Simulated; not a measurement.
# AlGaO3: the cell at several levels of theory

Aim: relax AlGaO3 (corundum host) with PBE, r2SCAN and PBEsol and see how far the functionals disagree on the cell. This is a trial cell built on a prototype, not taken from a measured structure, and it needn't be the compound's ground state.

Code: an electronic-structure code. PAW datasets, plane waves, zero pressure. Values at 0 K without nuclear motion; spin polarisation is off, and the phase may be a hypothetical one.

## (1) The system as given

This is the cell as the run starts from it, not yet at rest; its lengths are not the crystal's.

It is trigonal, R32 (No. 155); a = 4.812 Å, c = 13.134 Å in the conventional setting, 8.78 Å³ an atom. Near Al stand 6 O at 1.88–1.99 Å; near Ga stand 6 O at 1.88–1.99 Å; near O stand 2 Ga at 1.88 Å and 2 Al at 1.99 Å; near O stand 2 Al at 1.88 Å and 2 Ga at 1.99 Å.

The structure in full:

```xyz
10
Lattice="2.4058 1.3890 4.3780 -2.4058 1.3890 4.3780 0.0000 -2.7780 4.3780" Properties=species:S:1:pos:R:3 pbc="T T T"
Al    0.0000    0.0000    5.2261
Al    0.0000    0.0000    7.9080
Ga    0.0000    0.0000   11.7932
Ga    0.0000    0.0000    1.3409
O    -1.4730    0.0000    6.5671
O     1.6693    0.1133    4.3780
O     0.7365    1.2757    6.5671
O     0.7365   -1.2757    6.5671
O    -0.7365   -1.5023    4.3780
O    -0.9327    1.3890    4.3780
```

## (2) Relaxation with PBE

input.yaml

```yaml
crystal:
  lattice:
    - [2.40578977, 1.38898337, 4.37804635]
    - [-2.40578977, 1.38898337, 4.37804635]
    - [0.0, -2.77796674, 4.37804635]
  atoms:
    - { symbol: Al, position: [0.397904, 0.397904, 0.397904] }
    - { symbol: Al, position: [0.602096, 0.602096, 0.602096] }
    - { symbol: Ga, position: [0.897904, 0.897904, 0.897904] }
    - { symbol: Ga, position: [0.102096, 0.102096, 0.102096] }
    - { symbol: O, position: [0.1938545, 0.8061455, 0.5] }
    - { symbol: O, position: [0.6938545, 0.0, 0.3061455] }
    - { symbol: O, position: [0.8061455, 0.5, 0.1938545] }
    - { symbol: O, position: [0.5, 0.1938545, 0.8061455] }
    - { symbol: O, position: [0.0, 0.3061455, 0.6938545] }
    - { symbol: O, position: [0.3061455, 0.6938545, 0.0] }
kpoints:
  mp_grid: { grid: [6, 6, 6] }
hamiltonian:
  xc: pbe
scf:
  occupations: { method: fermi_dirac, width: 0.02 }
relax:
  f_tol: 0.005
  cell: {}
```

On the command line:

```
> dft run input.yaml --threads 2 --pin off --max-ram 29491MiB --backend cpu --events-out ev --progress --plain --runs-dir out
```

What it wrote:

```text
Engine: dft, x86_64-unknown-linux-gnu
Pseudopotentials: kind: paw
Pseudopotential: Al, paw, valence charge 3, recommended cutoff 420 eV (normal), Al.paw
Pseudopotential: Ga, paw, valence charge 13, recommended cutoff 420 eV (normal), Ga.paw
Pseudopotential: O, paw, valence charge 6, recommended cutoff 420 eV (normal), O.paw
Functional definition: PBE
  parameter kappa = 0.804
  parameter beta = 0.06672455060314922
  exchange = pbe_x(kappa = kappa, mu = beta*pi^2/3)
  correlation = pbe_c(beta = beta)
Crystal: 10 atoms, lattice volume = 87.778 Å³
Basis set: ecut = 420 eV, 1707 PW (Γ), exchange–correlation on 72×72×72 points (8 copies of the dense FFT grid, shifted against one another)
Bands: 44, of which v1, the nominal top of the filled ones, is band 34 counted from 1 (33 counted from 0)
Symmetry: 6 space group operations
Space group: R32 (ITA 155), of the structure as read, at distance tolerance 4.4e-5 Å
k-points: 32 of 216 (time reversal used)
Non-local potential: Al, projectors of the file, l = 0: 2, l = 1: 2, l = 2: 1
Non-local potential: Ga, projectors of the file, l = 0: 2, l = 1: 2, l = 2: 3, l = 3: 1
Non-local potential: O, projectors of the file, l = 0: 2, l = 1: 2, l = 2: 1
PAW form: soft (Blöchl's): semilocal exchange-correlation on the pseudo side does not see the compensation charge
PAW one-centre angular grid: Al, 110 points (default); XC on 64 Gauss nodes
PAW one-centre angular grid: Ga, 590 points (default); XC on 64 Gauss nodes
PAW one-centre angular grid: O, 110 points (default); XC on 64 Gauss nodes
Initial density: superposition of atomic densities (neutral atoms: chi_scale 0, normalization atom), corrected by the library's trained network
Initial wavefunctions: pseudopotential atomic-orbital guess
Functional: x = pbe(κ = 0.804, μ = 0.2195149727645171), c = pbe(β = 0.06672455060314922)
SCF iter   1: F=—  HF=-12053.978347 eV  |F-HF|=—  |Δ(HF+E_count)|=         —  Δρ=1.83e-3  dr2=2.08e-3  ethr=1.77e-3  ⟨swp⟩=6.8  Hψ=6115  notcnv=0  defer=7
preconditioner: auto → Resta (q_TF=auto, 2.615 Å⁻¹)  ε∞=4.1  [insulator: Δε(μ)=4.778 eV  Ē_g=18.616 eV  σ=0.020 eV  W_gap=1.00  n_scr=26 (ndim 8)  ℏωp=32.7 eV  f_vac=0.003  D(μ)=0.00/eV (n_scr^D=0)  ε∞_Penn≈4.1]
SCF iter   2: F=—  HF=-12053.979704 eV  |F-HF|=—  |Δ(HF+E_count)|=   1.36e-3  Δρ=8.88e-4  dr2=3.26e-4  ethr=3.06e-6  ⟨swp⟩=2.1  Hψ=2945  notcnv=0  defer=118
SCF iter   3: F=—  HF=-12053.980059 eV  |F-HF|=—  |Δ(HF+E_count)|=   3.55e-4  Δρ=4.26e-4  dr2=9.95e-5  ethr=4.79e-7  ⟨swp⟩=2.3  Hψ=2181  notcnv=0  defer=118
SCF iter   4: F=—  HF=-12053.980167 eV  |F-HF|=—  |Δ(HF+E_count)|=   1.08e-4  Δρ=7.72e-5  dr2=3.92e-6  ethr=1.46e-7  ⟨swp⟩=2.0  Hψ=2177  notcnv=0  defer=118
SCF iter   5: F=—  HF=-12053.980170 eV  |F-HF|=—  |Δ(HF+E_count)|=   3.14e-6  Δρ=3.40e-5  dr2=7.15e-7  ethr=5.76e-9  ⟨swp⟩=2.0  Hψ=2247  notcnv=0  defer=118
SCF iter   6: F=—  HF=-12053.980171 eV  |F-HF|=—  |Δ(HF+E_count)|=   7.39e-7  Δρ=1.20e-5  dr2=1.01e-7  ethr=1.05e-9  ⟨swp⟩=2.0  Hψ=2357  notcnv=0  defer=118
SCF iter   7: F=-12053.980171 eV  HF=-12053.980171 eV  |F-HF|=1.28e-9  |Δ(HF+E_count)|=   2.23e-8  Δρ=3.91e-6  dr2=9.96e-9  ethr=1.47e-10  ⟨swp⟩=4.0  Hψ=4550  notcnv=0
SCF 1 converged in 7 iterations: F = -12053.980171 eV  dr2 = 9.96e-9
relax step   1: F+E_penalty+E_count = -12053.98017078 eV  Δ(F+E_penalty+E_count) = +0.000e0 eV  max|allowed force component| = 1.563e0 eV/Å  Δτ_max = 0.0000 Å  P = +18.600 GPa  Ω = 87.778 Å³  (7 SCF iters, dr2 threshold 1.00e-7 eV, accepted)
Crystal: 10 atoms, lattice volume = 90.856 Å³
Basis set: ecut = 420 eV, 1791 PW (Γ), exchange–correlation on 72×72×72 points (8 copies of the dense FFT grid, shifted against one another)
Initial density: handed on by an earlier stage of this run
Initial wavefunctions: those handed on with the density
iter 1 solved again at ethr=9.06e-5 eV; its pass at ethr=3.10e-3 eV (dr2=6.16e-2 eV) is discarded
SCF iter   1: F=—  HF=-12054.445866 eV  |F-HF|=—  |Δ(HF+E_count)|=         —  Δρ=8.83e-3  dr2=6.14e-2  ethr=9.06e-5  ⟨swp⟩=3.2  Hψ=6620  notcnv=0
preconditioner: auto → Resta (q_TF=auto, 2.600 Å⁻¹)  ε∞=4.1  [insulator: Δε(μ)=4.271 eV  Ē_g=18.168 eV  σ=0.020 eV  W_gap=1.00  n_scr=26 (ndim 8)  ℏωp=32.1 eV  f_vac=0.007  D(μ)=0.00/eV (n_scr^D=0)  ε∞_Penn≈4.1]
SCF iter   2: F=—  HF=-12054.428090 eV  |F-HF|=—  |Δ(HF+E_count)|=   1.78e-2  Δρ=2.65e-3  dr2=6.83e-3  ethr=9.04e-5  ⟨swp⟩=3.4  Hψ=2820  notcnv=0
SCF iter   3: F=—  HF=-12054.426893 eV  |F-HF|=—  |Δ(HF+E_count)|=   1.20e-3  Δρ=1.16e-3  dr2=1.38e-3  ethr=1.00e-5  ⟨swp⟩=3.1  Hψ=2595  notcnv=0
SCF iter   4: F=—  HF=-12054.426801 eV  |F-HF|=—  |Δ(HF+E_count)|=   9.12e-5  Δρ=2.69e-4  dr2=5.26e-5  ethr=2.03e-6  ⟨swp⟩=2.2  Hψ=2484  notcnv=0
SCF iter   5: F=—  HF=-12054.426830 eV  |F-HF|=—  |Δ(HF+E_count)|=   2.89e-5  Δρ=1.25e-4  dr2=1.23e-5  ethr=7.73e-8  ⟨swp⟩=2.0  Hψ=2395  notcnv=0
SCF iter   6: F=—  HF=-12054.426833 eV  |F-HF|=—  |Δ(HF+E_count)|=   2.87e-6  Δρ=3.35e-5  dr2=1.07e-6  ethr=1.81e-8  ⟨swp⟩=2.0  Hψ=2299  notcnv=0
SCF iter   7: F=-12054.426834 eV  HF=-12054.426834 eV  |F-HF|=7.51e-9  |Δ(HF+E_count)|=   1.02e-6  Δρ=1.02e-5  dr2=9.31e-8  ethr=1.47e-9  ⟨swp⟩=4.0  Hψ=4325  notcnv=0
SCF 2 converged in 7 iterations: F = -12054.426834 eV  dr2 = 9.31e-8
relax step   2: F+E_penalty+E_count = -12054.42683425 eV  Δ(F+E_penalty+E_count) = -4.467e-1 eV  max|allowed force component| = 6.832e-1 eV/Å  Δτ_max = 0.0354 Å  P = +7.978 GPa  Ω = 90.856 Å³  energy of the carried Pulay correction = -1.699e-2 eV  (7 SCF iters, dr2 threshold 1.00e-6 eV, accepted)
Crystal: 10 atoms, lattice volume = 93.287 Å³
Basis set: ecut = 420 eV, 1839 PW (Γ), exchange–correlation on 72×72×72 points (8 copies of the dense FFT grid, shifted against one another)
iter 1 solved again at ethr=6.31e-5 eV; its pass at ethr=3.10e-3 eV (dr2=4.29e-2 eV) is discarded
SCF iter   1: F=—  HF=-12054.554280 eV  |F-HF|=—  |Δ(HF+E_count)|=         —  Δρ=8.19e-3  dr2=4.24e-2  ethr=6.31e-5  ⟨swp⟩=3.5  Hψ=6615  notcnv=0
preconditioner: auto → Resta (q_TF=auto, 2.588 Å⁻¹)  ε∞=4.1  [insulator: Δε(μ)=3.878 eV  Ē_g=17.890 eV  σ=0.020 eV  W_gap=1.00  n_scr=26 (ndim 8)  ℏωp=31.7 eV  f_vac=0.006  D(μ)=0.00/eV (n_scr^D=0)  ε∞_Penn≈4.1]
SCF iter   2: F=—  HF=-12054.541868 eV  |F-HF|=—  |Δ(HF+E_count)|=   1.24e-2  Δρ=3.04e-3  dr2=5.63e-3  ethr=6.24e-5  ⟨swp⟩=3.8  Hψ=2813  notcnv=0
SCF iter   3: F=—  HF=-12054.540772 eV  |F-HF|=—  |Δ(HF+E_count)|=   1.10e-3  Δρ=1.02e-3  dr2=8.44e-4  ethr=8.28e-6  ⟨swp⟩=2.6  Hψ=2656  notcnv=0
SCF iter   4: F=—  HF=-12054.540796 eV  |F-HF|=—  |Δ(HF+E_count)|=   2.41e-5  Δρ=2.50e-4  dr2=5.48e-5  ethr=1.24e-6  ⟨swp⟩=2.0  Hψ=2619  notcnv=0
SCF iter   5: F=—  HF=-12054.540819 eV  |F-HF|=—  |Δ(HF+E_count)|=   2.27e-5  Δρ=1.36e-4  dr2=1.48e-5  ethr=8.06e-8  ⟨swp⟩=2.0  Hψ=2413  notcnv=0
SCF iter   6: F=—  HF=-12054.540810 eV  |F-HF|=—  |Δ(HF+E_count)|=   8.67e-6  Δρ=3.46e-5  dr2=1.12e-6  ethr=2.18e-8  ⟨swp⟩=2.0  Hψ=2304  notcnv=0
SCF iter   7: F=-12054.540811 eV  HF=-12054.540811 eV  |F-HF|=3.49e-8  |Δ(HF+E_count)|=   8.54e-7  Δρ=1.25e-5  dr2=1.16e-7  ethr=1.47e-9  ⟨swp⟩=4.0  Hψ=4798  notcnv=0
SCF 3 converged in 7 iterations: F = -12054.540811 eV  dr2 = 1.16e-7
relax step   3: F+E_penalty+E_count = -12054.54081099 eV  Δ(F+E_penalty+E_count) = -1.140e-1 eV  max|allowed force component| = 1.940e-1 eV/Å  Δτ_max = 0.0248 Å  P = +1.032 GPa  Ω = 93.287 Å³  energy of the carried Pulay correction = -3.000e-2 eV  (7 SCF iters, dr2 threshold 1.00e-6 eV, accepted)
[... from here on, the SCF cycles and remarks between the steps are left out ...]
relax step   4: F+E_penalty+E_count = -12054.54306353 eV  Δ(F+E_penalty+E_count) = -2.253e-3 eV  max|allowed force component| = 1.312e-1 eV/Å  Δτ_max = 0.0158 Å  P = +0.539 GPa  Ω = 93.473 Å³  energy of the carried Pulay correction = -3.098e-2 eV  (6 SCF iters, dr2 threshold 1.00e-6 eV, accepted)
relax step   5: F+E_penalty+E_count = -12054.54339334 eV  Δ(F+E_penalty+E_count) = -3.298e-4 eV  max|allowed force component| = 2.587e-2 eV/Å  Δτ_max = 0.0056 Å  P = +0.066 GPa  Ω = 93.667 Å³  energy of the carried Pulay correction = -3.201e-2 eV  (5 SCF iters, dr2 threshold 1.00e-6 eV, accepted)
relax step   6: F+E_penalty+E_count = -12054.54328696 eV  Δ(F+E_penalty+E_count) = +1.064e-4 eV  max|allowed force component| = 9.470e-3 eV/Å  Δτ_max = 0.0007 Å  P = -0.011 GPa  Ω = 93.695 Å³  energy of the carried Pulay correction = -3.215e-2 eV  (4 SCF iters, dr2 threshold 4.18e-8 eV, accepted)
relax step   7: F+E_penalty+E_count = -12054.54333387 eV  Δ(F+E_penalty+E_count) = -4.691e-5 eV  max|allowed force component| = 1.817e-3 eV/Å  Δτ_max = 0.0004 Å  P = +0.011 GPa  Ω = 93.688 Å³  energy of the carried Pulay correction = -3.212e-2 eV  (5 SCF iters, dr2 threshold 5.61e-9 eV, accepted)
relax step   8: F+E_penalty+E_count = -12054.58945627 eV  Δ(F+E_penalty+E_count) = -4.612e-2 eV  max|allowed force component| = 5.166e-3 eV/Å  Δτ_max = 0.0000 Å  P = +0.800 GPa  Ω = 93.688 Å³  stress off target by 8.53e-1 GPa  SCF on the basis re-selected at this cell (its energy is not comparable with the rows above)  (8 SCF iters)
relax step   9: F+E_penalty+E_count = -12054.58759626 eV  Δ(F+E_penalty+E_count) = +1.860e-3 eV  max|allowed force component| = 4.674e-2 eV/Å  Δτ_max = 0.0022 Å  P = -0.228 GPa  Ω = 94.128 Å³  energy of the carried Pulay correction = -2.346e-3 eV  (5 SCF iters, dr2 threshold 1.00e-6 eV, accepted)
relax step  10: F+E_penalty+E_count = -12054.58849461 eV  Δ(F+E_penalty+E_count) = -8.983e-4 eV  max|allowed force component| = 2.757e-3 eV/Å  Δτ_max = 0.0023 Å  P = -0.005 GPa  Ω = 94.029 Å³  energy of the carried Pulay correction = -1.816e-3 eV  (5 SCF iters, dr2 threshold 2.24e-7 eV, accepted)
iter 1 solved again at ethr=2.05e-8 eV; its pass at ethr=3.10e-3 eV (dr2=1.39e-5 eV) is discarded
SCF iter   1: F=—  HF=-12054.590257 eV  |F-HF|=—  |Δ(HF+E_count)|=         —  Δρ=1.36e-4  dr2=5.55e-7  ethr=2.05e-8  ⟨swp⟩=3.5  Hψ=10449  notcnv=0
preconditioner: auto → Resta (q_TF=auto, 2.585 Å⁻¹)  ε∞=4.1  [insulator: Δε(μ)=3.777 eV  Ē_g=17.855 eV  σ=0.020 eV  W_gap=1.00  n_scr=26 (ndim 8)  ℏωp=31.6 eV  f_vac=0.005  D(μ)=0.00/eV (n_scr^D=0)  ε∞_Penn≈4.1]
SCF iter   2: F=—  HF=-12054.590371 eV  |F-HF|=—  |Δ(HF+E_count)|=   1.14e-4  Δρ=6.88e-5  dr2=1.55e-7  ethr=8.17e-10  ⟨swp⟩=2.8  Hψ=2530  notcnv=0
SCF iter   3: F=—  HF=-12054.590406 eV  |F-HF|=—  |Δ(HF+E_count)|=   3.53e-5  Δρ=1.34e-5  dr2=1.73e-8  ethr=2.28e-10  ⟨swp⟩=2.9  Hψ=2835  notcnv=0
SCF iter   4: F=—  HF=-12054.590408 eV  |F-HF|=—  |Δ(HF+E_count)|=   1.17e-6  Δρ=1.21e-6  dr2=6.58e-10  ethr=2.55e-11  ⟨swp⟩=2.0  Hψ=2373  notcnv=0
SCF iter   5: F=—  HF=-12054.590408 eV  |F-HF|=—  |Δ(HF+E_count)|=   7.00e-9  Δρ=4.10e-7  dr2=1.56e-10  ethr=1.00e-12  ⟨swp⟩=4.0  Hψ=4690  notcnv=0
SCF iter   6: F=-12054.590408 eV  HF=-12054.590408 eV  |F-HF|=1.82e-11  |Δ(HF+E_count)|=  3.77e-10  Δρ=1.45e-7  dr2=1.53e-11  ethr=1.00e-12  ⟨swp⟩=4.0  Hψ=4654  notcnv=0
SCF 11 converged in 6 iterations: F = -12054.590408 eV  dr2 = 1.53e-11
relax step  11: F+E_penalty+E_count = -12054.59040759 eV  Δ(F+E_penalty+E_count) = -1.913e-3 eV  max|allowed force component| = 2.875e-3 eV/Å  Δτ_max = 0.0000 Å  P = +0.007 GPa  Ω = 94.029 Å³  stress off target by 8.65e-3 GPa  SCF on the basis re-selected at this cell (its energy is not comparable with the rows above)  (6 SCF iters)
basis re-selected at this cell: Δ(F+E_penalty+E_count) = -1.913e-3 eV, ΔP = +0.012 GPa vs the last step (what re-selecting the basis moved, of the pressure what is left beyond the Pulay correction that the steps carried, after the strain that the cell walked since its last selection, with what the two solves' SCF thresholds leave and, on support functions, any second-order correction that the steps lacked; it is no measure of the basis error at this ecutwfc). This SCF's stress stands 8.65e-3 GPa from its target on what of the cell is left free (relax.cell.stress_tol is 5.00e-2 GPa) and its largest allowed force component is 2.87e-3 eV/Å (relax.f_tol is 5.00e-3 eV/Å): within both
SCF converged after 6 iterations
Free energy (F): -12054.590408 eV
Harris-Foulkes:  -12054.590408 eV  (|F-HF|=1.82e-11)
Internal energy: -12054.590408 eV  (E = F + TS)
E sigma→0 (E₀):  -12054.590408 eV
Fermi energy:    9.995698 eV
--- Per-component energies (eV) ---
  E_band       = 0.282829
  E_kinetic    = 1347.276435
  E_local      = -5816.613986  (includes V_loc(G=0)·N_el)
  E_nonlocal   = 1173.301454
  E_hartree    = 2560.065672
  E_xc         = -661.636228
  E_vxc        = -742.029300  (∫ρ·V_xc dr)
  E_paw        = -5883.578462  (= ΣΔE_a)
  E_vpaw       = -1081.797779  (= ΣTr[D̂ρ^β])
  E_aug_tail   = 0.014707  (compensation charges beyond the density's cutoff)
  E_ewald      = -4773.419999
  E_smearing   = -0.000000  (= −TS)
  E_closure    = -0.000000  (closes the sum)
  Σ components = -12054.590408   (vs F -12054.590408, Δ=0.00e0)
--- Forces (eV/Å), atoms counted from 1 ---
  atom   1  Al    -0.00000000     0.00000000    -0.00034387
  atom   2  Al    -0.00000000     0.00000000     0.00034387
  atom   3  Ga     0.00000000    -0.00000000    -0.00095730
  atom   4  Ga     0.00000000    -0.00000000     0.00095730
  atom   5  O     -0.00017827    -0.00000000    -0.00000000
  atom   6  O      0.00143748     0.00248979    -0.00000000
  atom   7  O      0.00008913     0.00015438     0.00000000
  atom   8  O      0.00008913    -0.00015438    -0.00000000
  atom   9  O      0.00143748    -0.00248979     0.00000000
  atom  10  O     -0.00287496     0.00000000     0.00000000
  max |Σ_I F_I| component: 3.47e-17 eV/Å
--- Stress (GPa, compression-positive) ---
        0.008646       0.000000      -0.000000
        0.000000       0.008646       0.000000
       -0.000000      -0.000000       0.002604
  P = ⅓ Tr σ = 0.0066 GPa (0.066 kbar)
--- Relaxed structure (9 steps of the walk, 9 accepted, 2 SCFs on fresh bases) ---
  F+E_penalty+E_count = -12054.59040759 eV   max|allowed force component| = 2.875e-3 eV/Å   (the final SCF, on the basis selected at the relaxed cell)
  cell:  # Å, volume = 94.0295 Å³
    - [2.468512547487965, 1.4251963837901453, 4.454537798547574]
    - [-2.468512547487965, 1.4251963837901453, 4.454537798547574]
    - [9.735180439579894e-18, -2.8503927675802907, 4.454537798547574]
  atoms:
    - { symbol: Al, position: [0.3967709433723027, 0.3967709433723027, 0.3967709433723027] }
    - { symbol: Al, position: [0.6032290566276973, 0.6032290566276973, 0.6032290566276973] }
    - { symbol: Ga, position: [0.8953057258242824, 0.8953057258242824, 0.8953057258242824] }
    - { symbol: Ga, position: [0.10469427417571778, 0.10469427417571778, 0.10469427417571778] }
    - { symbol: O, position: [0.20672531008522405, 0.793274689914776, 0.5] }
    - { symbol: O, position: [0.682650158848758, 0.0, 0.317349841151242] }
    - { symbol: O, position: [0.7932746899147758, 0.4999999999999999, 0.20672531008522405] }
    - { symbol: O, position: [0.5, 0.2067253100852241, 0.7932746899147758] }
    - { symbol: O, position: [-5.551115123125783e-17, 0.317349841151242, 0.6826501588487579] }
    - { symbol: O, position: [0.3173498411512419, 0.6826501588487581, 0.0] }
```

It took 49 s on 2 threads of AMD EPYC 7R13 (Zen 3), shared host; peak memory 0.56 GiB.

The steps:

| step | energy change (meV/atom) | largest force (eV/Å) | pressure (GPa) | volume (Å³/atom) |
| --- | --- | --- | --- | --- |
| 1 | 0.0 | 1.5626 | 18.60 | 8.778 |
| 2 | -44.7 | 0.6832 | 7.98 | 9.086 |
| 3 | -56.1 | 0.1940 | 1.03 | 9.329 |
| 4 | -56.3 | 0.1312 | 0.54 | 9.347 |
| 5 | -56.3 | 0.0259 | 0.07 | 9.367 |
| 6 | -56.3 | 0.0095 | -0.01 | 9.370 |
| 7 | -56.3 | 0.0018 | 0.01 | 9.369 |
| 8 | -60.9 | 0.0052 | 0.80 | 9.369 |
| 9 | -60.7 | 0.0467 | -0.23 | 9.413 |
| 10 | -60.8 | 0.0028 | -0.01 | 9.403 |
| 11 | -61.0 | 0.0029 | 0.01 | 9.403 |

Steps 8, 11 solve the same cell on a plane-wave basis chosen anew, so the energy can jump there without a move.

The table lists every geometry solved, with passes on a fresh basis, whose energies don't compare exactly with the rows above.

|  | before | after | change |
| --- | --- | --- | --- |
| a (Å) | 4.812 | 4.937 | +2.61 % |
| c (Å) | 13.134 | 13.364 | +1.75 % |
| volume (Å³/atom) | 8.778 | 9.403 | +7.12 % |
| shortest distance (Å) | 1.876 | 1.888 | +0.63 % |
| space group | R32 | R32 | same |

(Part 1 of 3 ends here.)
